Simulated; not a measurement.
# ThGa2 (101): surface energy and levels, part 2 of 3

The task, for ThGa2: compute energy, relaxation and work function or band edges of the (101) face.

DFT PBEsol, scalar-relativistic, plane waves, PAW.

### 5 The slab as cut, atoms at the bulk's places

A dipole layer in the vacuum cancels the field that periodic copies would set up if the slab's two faces differ.

The input, input.yaml:

```yaml
crystal:
  lattice:
    - [4.2181044089, 0.0, 0.0]
    - [-2.1090522044, 5.5630458874, 0.0]
    - [0.0, 0.0, 24.183528434]
  atoms:
    - { symbol: Ga, position: [0.4296633065, 0.8593266129, 0.3101284422] }
    - { symbol: Th, position: [0.7155959677, 0.4311919355, 0.329115598] }
    - { symbol: Ga, position: [0.001528629, 0.0030572581, 0.3481027538] }
    - { symbol: Ga, position: [0.1452592742, 0.2905185484, 0.4240513769] }
    - { symbol: Th, position: [0.4311919355, 0.862383871, 0.4430385327] }
    - { symbol: Ga, position: [0.7171245968, 0.4342491935, 0.4620256884] }
    - { symbol: Ga, position: [0.8608552419, 0.7217104839, 0.5379743116] }
    - { symbol: Th, position: [0.1467879032, 0.2935758064, 0.5569614673] }
    - { symbol: Ga, position: [0.4327205645, 0.865441129, 0.5759486231] }
    - { symbol: Ga, position: [0.5764512097, 0.1529024193, 0.6518972462] }
    - { symbol: Th, position: [0.862383871, 0.7247677419, 0.670884402] }
    - { symbol: Ga, position: [0.1483165323, 0.2966330645, 0.6898715578] }
basis:
  ecutwfc: 420
kpoints:
  mp_grid: { grid: [9, 6, 1] }
hamiltonian:
  xc: pbesol
scf:
  occupations: { method: gaussian, width: 0.1 }
output:
  forces: true
  eigenvalues: true
  write_density: true
  write_potential: true
  elf: true
  volumetric_format: npy
efield:
  axis: 3
  dipole_correction: true
  ramp_width: 0.04
```

Launch:

```
dft run input.yaml --threads 2 --pin off --max-ram 5632MiB --backend cpu --events-out ev --progress --plain --runs-dir out
```

Standard output:

```text
Warning: crystal.symmetry: narrowed to the stabiliser of the k-point mesh — unitary ops 2 → 1; excluded 1 operation that carries a point of the 9×6×1 mesh (shift [0, 0, 0]) off the mesh (the run samples exactly the mesh kpoints.mp_grid names, as under crystal.symmetry.detect: false, and its converged state has the mesh's symmetry, not the crystal's; ε∞, the Born charges and the force constants of a linear response (`dielectric:` by the response, `phonons.method: dfpt`) are averaged over those of the crystal's operations that the state keeps within a tolerance, where `mesh_tensors`, `unaveraged_element` or `gamma_mean_max_change_ev_ang2` stands beside them; a row that `dielectric.field_direction` solves alone is averaged likewise, with nothing beside; a Γ-centred mesh of equal divisions is mapped onto itself by every operation and keeps the whole group, as does a half-shifted one under kpoints.further_shifts: images)
Warning: RAYON_NUM_THREADS=2 ignored (pool sized by the plan → 2); use --threads N
Engine: dft, aarch64-unknown-linux-gnu
Pseudopotentials: kind: paw
Pseudopotential: Ga, paw, valence charge 13, recommended cutoff 420 eV (normal), Ga.paw
Pseudopotential: Th, paw, valence charge 12, recommended cutoff 420 eV (normal), Th.paw
Functional definition: PBEsol
  exchange = pbesol_x
  correlation = pbesol_c
Crystal: 12 atoms, lattice volume = 567.479 Å³
Basis set: ecut = 420 eV, 10997 PW (Γ), exchange–correlation on 60×80×324 points (8 copies of the dense FFT grid, shifted against one another)
Bands: 92, of which v1, the nominal top of the filled ones, is band 76 counted from 1 (75 counted from 0)
Symmetry: 1 space group operations
k-points: 28 of 54 (time reversal used)
Non-local potential: Ga, projectors of the file, l = 0: 2, l = 1: 2, l = 2: 3, l = 3: 1
Non-local potential: Th, projectors of the file, l = 0: 3, l = 1: 2, l = 2: 2, l = 3: 3
PAW form: soft (Blöchl's): semilocal exchange-correlation on the pseudo side does not see the compensation charge
PAW frozen core: Ga, regenerated for the run's functional, and the local potential with it (the file was generated under x = pbe(κ = 0.804, μ = 0.2195149727645171), c = pbe(β = 0.06672455060314922))
PAW frozen core: Th, regenerated for the run's functional, and the local potential with it (the file was generated under x = pbe(κ = 0.804, μ = 0.2195149727645171), c = pbe(β = 0.06672455060314922))
PAW one-centre angular grid: Ga, 590 points (default); XC on 64 Gauss nodes
PAW one-centre angular grid: Th, 590 points (default); XC on 64 Gauss nodes
Initial density: superposition of atomic densities (neutral atoms: chi_scale 0, normalization atom), corrected by the library's trained network
Initial wavefunctions: pseudopotential atomic-orbital guess
Functional: x = pbesol(κ = 0.804, μ = 0.12345679012345678), c = pbesol(β = 0.046)
SCF iter   1: F=—  HF=-82173.876791 eV  |F-HF|=—  |Δ(HF+E_count)|=         —  Δρ=2.75e-3  dr2=6.09e-2  ethr=1.77e-3  p=0.000 e·Å  D=1.53e-13 V/Å  ΔV_dip=-0.00 eV  dr2_dipole=2.71e-8  V_vac-E_F(+/−)=3.76/3.76 eV  ⟨swp⟩=7.3  Hψ=11685  notcnv=0
efield: sawtooth ramp at fractional position 0.9800 (placed from the atoms, in the widest stretch of the axis that holds none; the zero of the levels goes with the place), width 0.0400; the density the first Hamiltonian is built on has a dipole p = 0.000 e·Å; the dipole correction subtracts the counter field D = 1.53e-13 V/Å, which shifts the + side's vacuum level by -0.00 eV against the − side's; the planar-averaged density in the ramp window peaks in size at 2.2e-5 e/Å³
preconditioner: auto → LDOS  [metal: Δε(μ)=0.041 eV  Ē_g=13.132 eV  σ=0.100 eV  W_gap=0.22  n_scr=90 (ndim 8)  ℏωp=18.7 eV  f_vac=0.482  D(μ)=5.31/eV (n_scr^D=20)  β→1.0]
SCF iter   2: F=—  HF=-82173.883011 eV  |F-HF|=—  |Δ(HF+E_count)|=   6.22e-3  Δρ=2.05e-3  dr2=4.15e-2  ethr=4.01e-5  p=0.000 e·Å  D=8.15e-6 V/Å  ΔV_dip=-0.00 eV  dr2_dipole=4.07e-11  V_vac-E_F(+/−)=3.88/3.88 eV  ⟨swp⟩=2.2  Hψ=5320  notcnv=0  defer=255
SCF iter   3: F=—  HF=-82173.870741 eV  |F-HF|=—  |Δ(HF+E_count)|=   1.23e-2  Δρ=7.35e-4  dr2=2.81e-3  ethr=2.73e-5  p=0.000 e·Å  D=1.88e-6 V/Å  ΔV_dip=-0.00 eV  dr2_dipole=7.28e-8  V_vac-E_F(+/−)=3.85/3.85 eV  ⟨swp⟩=2.0  Hψ=4370  notcnv=0  defer=255
SCF iter   4: F=—  HF=-82173.869494 eV  |F-HF|=—  |Δ(HF+E_count)|=   1.25e-3  Δρ=1.67e-4  dr2=2.92e-4  ethr=1.85e-6  p=-0.000 e·Å  D=-7.26e-7 V/Å  ΔV_dip=0.00 eV  dr2_dipole=9.18e-9  V_vac-E_F(+/−)=3.86/3.86 eV  ⟨swp⟩=2.0  Hψ=4107  notcnv=0  defer=255
SCF iter   5: F=—  HF=-82173.869441 eV  |F-HF|=—  |Δ(HF+E_count)|=   5.30e-5  Δρ=5.72e-5  dr2=3.07e-5  ethr=1.92e-7  p=-0.000 e·Å  D=-3.62e-7 V/Å  ΔV_dip=0.00 eV  dr2_dipole=9.69e-11  V_vac-E_F(+/−)=3.86/3.86 eV  ⟨swp⟩=2.8  Hψ=5346  notcnv=0  defer=255
SCF iter   6: F=—  HF=-82173.869517 eV  |F-HF|=—  |Δ(HF+E_count)|=   7.61e-5  Δρ=1.71e-5  dr2=2.87e-6  ethr=2.02e-8  p=-0.000 e·Å  D=-4.19e-7 V/Å  ΔV_dip=0.00 eV  dr2_dipole=1.76e-10  V_vac-E_F(+/−)=3.87/3.87 eV  ⟨swp⟩=2.0  Hψ=4601  notcnv=0  defer=252
SCF iter   7: F=—  HF=-82173.869517 eV  |F-HF|=—  |Δ(HF+E_count)|=   7.35e-7  Δρ=6.51e-6  dr2=3.39e-7  ethr=1.89e-9  p=-0.000 e·Å  D=-9.00e-8 V/Å  ΔV_dip=0.00 eV  dr2_dipole=5.89e-11  V_vac-E_F(+/−)=3.87/3.87 eV  ⟨swp⟩=2.0  Hψ=4250  notcnv=0  defer=252
SCF iter   8: F=-82173.869517 eV  HF=-82173.869517 eV  |F-HF|=6.02e-9  |Δ(HF+E_count)|=   5.82e-8  Δρ=2.61e-6  dr2=4.75e-8  ethr=6.58e-11  p=-0.000 e·Å  D=-7.16e-8 V/Å  ΔV_dip=0.00 eV  dr2_dipole=7.02e-12  V_vac-E_F(+/−)=3.87/3.87 eV  ⟨swp⟩=26.1  Hψ=27583  notcnv=0
SCF 1 converged in 8 iterations: F = -82173.869517 eV  dr2 = 4.75e-8
  Residual-converged pass: ⟨swp⟩=1.0  Hψ=2689  notcnv=0  max |occ|·‖R‖ = 7.0e-9 eV (tolerance 1.0e-8 eV)  dr2=4.75e-8  dr2_onsite=1.47e-8  max |Δocc| = 2.2e-11
WARN: The output density's exchange-correlation potential varies sharply where the density is thin. Do not read a vacuum level from v_tot or v_xc, or from such a field of the output density. On a cell that repeats whose density bears no net charge and no dipole along the vacuum's axis use v_es (v_loc + v_h of the components); under efield.dipole_correction with no amplitude use v_es + v_field, which holds any external_charges[].barrier, or the levels of the report's work_function block, which leave it out; under a non-zero efield.amplitude the vacuum is tilted and has no level; on a cell that repeats and bears such a dipole with no correction it is tilted too, and efield.dipole_correction with no amplitude gives each side of its ramp a level where efield: is served; in a cell that repeats whose density bears a net charge (total_charge, or a fill off its count) it is curved and has none; of a slab under crystal.periodic whose density bears no net charge use v_es, which has a level on each side, short of where the two are joined; of another it falls or rises all the way out and has none; of a slab beside external_charges read slab_vacuum_level instead, which it has where they leave it neutral. The grid or the basis barely resolves most such structure, and the values can differ between equally converged runs; as a rule a tighter scf.convergence.dr2_threshold does not remove it. Where the density itself ripples (under the LDA too) a higher basis.ecutwfc lessens it. The files hold the spikes' plane waves up to the density's cutoff. Files: v_tot_of_output_density and the like, and their columns of v_z.tsv (output.write_potential); v_xc_of_output_density and the like, and their columns of v_comp_z.tsv (output.write_potential_components). Measured: with its Gaussian average of σ = 0.25 Å subtracted twice, the exchange-correlation potential is over 0.1 eV at 1449 of the grid points where the equally averaged density (valence and model cores) is under 1e-3 e/Å³, and 0.966 eV at the most among them, at an averaged density of 7.1e-8 e/Å³. The input density's (outcome.potential() and, of a run that writes arrays, v_tot and v_xc) is over 0.1 eV, so measured, at 89 points of its own thin density, 0.191 eV at the most. See output.write_potential in the manual, Limitations
SCF converged after 8 iterations
Free energy (F): -82173.869517 eV
Harris-Foulkes:  -82173.869517 eV  (|F-HF|=6.02e-9)
Internal energy: -82173.841898 eV  (E = F + TS)
E sigma→0 (E₀):  -82173.855708 eV
Entropy (-TS):   -0.027620 eV (-2.302 meV/atom)
Fermi energy:    4.063036 eV
Dipole field:    D = -0.000002 V/Å  (p = -0.000007 e·Å, saw-weighted, corrected)
Work function:   Φ+ = 3.8651 eV   Φ− = 3.8650 eV
Levels:          The Fermi level and band energies are counted from a zero that moves with the ramp; work functions are not
--- Per-component energies (eV) ---
  E_band       = -1417.365608
  E_kinetic    = 1824.667576
  E_local      = -126102.748067  (includes V_loc(G=0)·N_el)
  E_nonlocal   = 4018.829451
  E_hartree    = 61730.767819
  E_xc         = -2098.520724
  E_vxc        = -1183.715705  (∫ρ·V_xc dr)
  E_paw        = -63064.101540  (= ΣΔE_a)
  E_vpaw       = -3435.897429  (= ΣTr[D̂ρ^β])
  E_aug_tail   = -0.000926  (compensation charges beyond the density's cutoff)
  E_efield     = 0.000000  (sawtooth field / dipole correction)
  E_vefield    = 0.000000  (∫n·V_field dr)
  E_ewald      = 41509.811375
  E_core_change = 7.453137  (= ΣΔE_core)
  E_smearing   = -0.027620  (= −TS)
  E_closure    = -0.000000  (closes the sum)
  Σ components = -82173.869517   (vs F -82173.869517, Δ=0.00e0)
--- Forces (eV/Å), atoms counted from 1 ---
  atom   1  Ga    -0.00754121    -1.00041955    -0.29682246
  atom   2  Th    -0.00041103     0.79689915     0.55784528
  atom   3  Ga     0.00730581     0.00233104    -0.16252996
  atom   4  Ga     0.00104058     0.06968773    -0.08990474
  atom   5  Th    -0.00541468     0.04670723     0.09585818
  atom   6  Ga     0.00046661     0.01066501    -0.13616766
  atom   7  Ga    -0.00046621    -0.01066464     0.13616851
  atom   8  Th     0.00541447    -0.04670705    -0.09585629
  atom   9  Ga    -0.00104056    -0.06968824     0.08990486
  atom  10  Ga    -0.00730503    -0.00233191     0.16253004
  atom  11  Th     0.00041102    -0.79689822    -0.55784740
  atom  12  Ga     0.00754088     1.00041879     0.29682231
  max |Σ_I F_I| component: 6.78e-7 eV/Å
--- Band table (eV; the first three rows and the last of 28) ---
  k-point 0: bands = ["-36.0931", "-36.0931", "-35.5908", "-35.5763", "-14.0631", "-14.0592", "-13.9511", "-13.9421", "-13.7041", "-13.7036", "-13.7022", "-13.5584", "-13.5300", "-13.3556", "-13.3293", "-13.2834", "-10.8063", "-10.8003", "-10.7231", "-10.7200", "-10.6850", "-10.6484", "-10.6434", "-10.5900", "-10.5774", "-10.5680", "-10.5634", "-10.5386", "-10.5177", "-10.5127", "-10.5047", "-10.5018", "-10.4296", "-10.4283", "-10.3834", "-10.3565", "-10.3494", "-10.3247", "-10.3044", "-10.2928", "-10.2861", "-10.2854", "-10.2705", "-10.2675", "-10.2658", "-10.2348", "-10.1874", "-10.1828", "-10.1277", "-10.1250", "-10.1166", "-10.1165", "-10.1078", "-10.1072", "-10.0908", "-10.0876", "-5.5488", "-4.7257", "-3.9273", "-3.7190", "-0.8008", "-0.0333", "0.9421", "1.5368", "1.7583", "2.0985", "2.1062", "2.2160", "2.7698", "2.8021", "2.8369", "2.9795", "3.2756", "3.4260", "3.5075", "3.8428", "3.9409", "4.5700", "4.8987", "4.9569", "5.1026", "5.3049", "5.3869", "5.4688", "5.4811", "5.4955", "5.4984", "5.5871", "5.6464", "5.6488", "5.6975", "5.7109"]
  k-point 1: bands = ["-36.0930", "-36.0930", "-35.5899", "-35.5772", "-14.0760", "-14.0625", "-13.9671", "-13.9604", "-13.7130", "-13.7029", "-13.7024", "-13.5686", "-13.5191", "-13.3465", "-13.3303", "-13.2768", "-10.8105", "-10.7994", "-10.7246", "-10.7196", "-10.6801", "-10.6495", "-10.6430", "-10.5951", "-10.5769", "-10.5763", "-10.5641", "-10.5392", "-10.5153", "-10.5069", "-10.5040", "-10.4974", "-10.4350", "-10.4330", "-10.3930", "-10.3633", "-10.3477", "-10.3281", "-10.2986", "-10.2919", "-10.2840", "-10.2840", "-10.2719", "-10.2716", "-10.2657", "-10.2336", "-10.1822", "-10.1791", "-10.1279", "-10.1250", "-10.1148", "-10.1147", "-10.1079", "-10.1070", "-10.0919", "-10.0890", "-5.3555", "-4.5639", "-3.8533", "-3.5648", "-1.1874", "-0.0374", "0.9129", "1.2294", "1.6806", "1.9469", "2.3384", "2.4195", "2.8301", "2.8784", "2.9836", "3.0222", "3.0973", "3.3314", "3.6326", "3.8533", "4.1857", "4.4508", "4.7403", "4.8934", "5.0980", "5.1893", "5.2277", "5.3109", "5.4614", "5.4858", "5.5377", "5.5733", "5.6181", "5.6679", "5.6900", "5.7063"]
  k-point 2: bands = ["-36.0929", "-36.0929", "-35.5874", "-35.5795", "-14.1016", "-14.0761", "-14.0008", "-13.9846", "-13.7342", "-13.7004", "-13.7000", "-13.5849", "-13.5026", "-13.3310", "-13.3296", "-13.2649", "-10.8189", "-10.7971", "-10.7273", "-10.7195", "-10.6708", "-10.6500", "-10.6439", "-10.6070", "-10.5873", "-10.5773", "-10.5708", "-10.5388", "-10.5124", "-10.5030", "-10.5024", "-10.4788", "-10.4452", "-10.4428", "-10.4084", "-10.3735", "-10.3472", "-10.3333", "-10.2913", "-10.2902", "-10.2845", "-10.2822", "-10.2768", "-10.2708", "-10.2674", "-10.2312", "-10.1738", "-10.1705", "-10.1285", "-10.1252", "-10.1109", "-10.1106", "-10.1082", "-10.1068", "-10.0944", "-10.0924", "-4.8462", "-4.1864", "-3.7981", "-3.2114", "-1.6748", "-0.3707", "0.2122", "1.1175", "1.5464", "2.0623", "2.5816", "2.5876", "2.7911", "2.8816", "2.9521", "3.0991", "3.2294", "3.3203", "3.6622", "3.9020", "4.5097", "4.5410", "4.6387", "4.8545", "4.9418", "4.9606", "5.1505", "5.2850", "5.3738", "5.4615", "5.5190", "5.5858", "5.6020", "5.6522", "5.6685", "5.7074"]
  k-point 27: bands = ["-36.0846", "-36.0846", "-35.5781", "-35.5713", "-14.0308", "-14.0267", "-14.0136", "-14.0124", "-13.9289", "-13.9226", "-13.6643", "-13.6628", "-13.6279", "-13.4875", "-13.4196", "-13.3953", "-10.8661", "-10.8565", "-10.8047", "-10.7800", "-10.6812", "-10.6758", "-10.6520", "-10.6152", "-10.6088", "-10.6053", "-10.5735", "-10.5606", "-10.5569", "-10.5560", "-10.4898", "-10.4323", "-10.4228", "-10.3880", "-10.3781", "-10.3650", "-10.3128", "-10.2978", "-10.2936", "-10.2886", "-10.2814", "-10.2534", "-10.2478", "-10.2209", "-10.2017", "-10.1782", "-10.1778", "-10.1605", "-10.1495", "-10.1480", "-10.1362", "-10.1359", "-10.0286", "-10.0277", "-9.9991", "-9.9972", "-3.6739", "-3.4681", "-3.3239", "-2.3400", "-2.1272", "-1.8651", "-1.5340", "-1.1391", "1.4341", "1.7895", "1.9085", "2.4715", "2.6569", "2.8059", "2.8963", "3.0428", "3.2207", "3.3778", "3.5527", "3.8531", "4.1513", "4.5983", "4.7900", "4.8706", "5.0967", "5.4143", "5.4449", "5.4919", "5.4983", "5.5138", "5.6645", "5.6760", "5.7008", "5.7852", "5.8034", "5.8479"]
```

It took 2.1 min on 2 threads of Arm Neoverse V2, shared host; peak memory 1.5 GiB.

From the log: work function 3.87 eV.

Plane-averaged electrostatic potential energy of an electron across the slab, counted from the Fermi level:

z (Å), V (eV) and a bar:
```
     1.79       3.86 ##############################
     2.09       3.86 ##############################
     2.69       3.86 ##############################
     2.99       3.86 ##############################
     3.58       3.86 ##############################
     3.88       3.86 ##############################
     4.18       3.85 ##############################
     4.78       3.81 ##############################
     5.08       3.77 ##############################
     5.67       3.48 #############################
     5.97       3.10 #############################
     6.27       2.37 ############################
     6.87      -1.84 #####################
     7.17      -5.67 ##############
     7.76     -13.83 #
     8.06     -14.33 
     8.66      -6.94 ############
     8.96      -3.06 ###################
     9.26      -1.01 ######################
     9.85      -4.64 ################
    10.15      -9.05 #########
    10.75     -14.50 
    11.05     -12.35 ####
    11.35      -8.01 ###########
    11.94      -1.30 ######################
    12.24      -1.30 ######################
    12.84      -8.01 ###########
    13.14     -12.35 ####
    13.44     -14.50 
    14.03      -9.05 #########
    14.33      -4.64 ################
    14.93      -1.01 ######################
    15.23      -3.06 ###################
    15.53      -6.94 ############
    16.12     -14.33 
    16.42     -13.83 #
    17.02      -5.67 ##############
    17.32      -1.84 #####################
    17.91       2.37 ############################
    18.21       3.10 #############################
    18.51       3.48 #############################
    19.11       3.77 ##############################
    19.41       3.81 ##############################
    20.00       3.85 ##############################
    20.30       3.86 ##############################
    20.60       3.86 ##############################
    21.20       3.86 ##############################
    21.50       3.86 ##############################
    22.09       3.86 ##############################
    22.39       3.86 ##############################
```

Axes a, b and c in the maps are those of this run's conventional cell (a, b, c = 11.126, 4.218, 24.184 Å).

Density in a lattice plane of the grid's cell (edges 11.13 and 24.18 Å, at 0.500 of the third edge), which holds Ga and Th.

Ten even steps from ' ' (-0.01 e/Å³) to '@' (45.91 e/Å³):
```
                        
                        
                        
                        
                        
                --      
  %%                    
                        
        ::              
                        
      ..                
                        
            @@          
                      ==
                        
                        
                        
                        
                        
                        
```
Columns run along the first of these edges and rows up along the second, over one cell in 12 and 20 even steps from the bottom left corner. Atoms in the plane (fractional): Ga at (0.93, 0.31), Th at (0.22, 0.33), Ga at (0.50, 0.35), Ga at (0.65, 0.42), Th at (0.93, 0.44), Ga at (0.22, 0.46), Ga at (0.36, 0.54), Th at (0.65, 0.56), Ga at (0.93, 0.58), Ga at (0.08, 0.65), Th at (0.36, 0.67), Ga at (0.65, 0.69).

ELF in the same plane.

Ten even steps from '0' (0.00) to '9' (0.84):
```
000000000000
000000000000
000000000000
000000013410
110000267951
633299230643
314379243535
455433247251
342502290642
154444522112
922052532470
423345532527
429833335353
329913363550
620000111697
100000000143
000000000000
000000000000
000000000000
000000000000
```
Columns run along the first of these edges and rows up along the second, over one cell in 12 and 20 even steps from the bottom left corner. Atoms in the plane (fractional): Ga at (0.93, 0.31), Th at (0.22, 0.33), Ga at (0.50, 0.35), Ga at (0.65, 0.42), Th at (0.93, 0.44), Ga at (0.22, 0.46), Ga at (0.36, 0.54), Th at (0.65, 0.56), Ga at (0.93, 0.58), Ga at (0.08, 0.65), Th at (0.36, 0.67), Ga at (0.65, 0.69).

Both are smooth fields of the valence electrons: close to the nuclei they are not physical.

Maxima of ELF outside the ion cores: 0.82 outside the outer layer, 1.8 Å from Ga; 0.57 between the atoms, 1.4 Å from Ga; 0.56 beside Ga, off the lines to its neighbours, 1.5 Å from Ga.

(Continued in part 3 of 3.)
